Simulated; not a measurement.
**MoWS₄: relaxed-ion elastic tensor**

Computed with an electronic-structure code, DFT PBE, scalar-relativistic, plane waves, PAW. Cutoff 420 eV, 12×12×2 k-points (Γ-centred), fixed occupations. No spin polarisation.

Equilibrium structure at this level:
```
CELL_PARAMETERS angstrom
3.18627 0.00000 0.00000
-1.59314 2.75939 0.00000
0.00000 0.00000 15.58688
ATOMIC_POSITIONS crystal
Mo 0.00000 0.00000 0.50000
W 0.00000 0.00000 0.00000
S 0.33333 0.66667 0.10083
S 0.33333 0.66667 0.60023
S 0.33333 0.66667 0.39977
S 0.33333 0.66667 0.89917
```

It was reached by relaxing an invented guess, and it needn't be the stable form of this composition. Spin–orbit coupling is left out, which matters for heavy elements. No dispersion correction is applied, so modes and constants that involve weak contacts between layers, chains or molecules come out too soft.

(1) Give the relaxed-ion elastic constants (GPa, Voigt order xx yy zz yz xz xy, on the Cartesian axes of the cell above).

(2) Is the crystal stable against homogeneous strain?

Results:

(1)
```
177.5  41.0   0.4   0.0   0.0   0.0
 41.0 177.5   0.4   0.0   0.0   0.0
  0.4   0.4   1.8   0.0   0.0   0.0
  0.0   0.0   0.0  -0.1   0.0   0.0
  0.0   0.0   0.0   0.0  -0.1   0.0
  0.0   0.0   0.0   0.0   0.0  68.2
```

(2) No: the tensor has an eigenvalue of -0.1 GPa, so some strain lowers the energy.

Timing: the PBE elastic-constant run behind this (6 atoms in its input) needed 11 min of wall time on one thread of Intel Xeon 6975P-C (Granite Rapids), with a peak memory of 0.83 GiB. Launch command: `dft run input.yaml --threads 1 --pin off --max-ram 2560MiB --backend cpu --events-out ev --progress --plain --runs-dir out`. The host was shared, so the time is rough. The program was a development build.
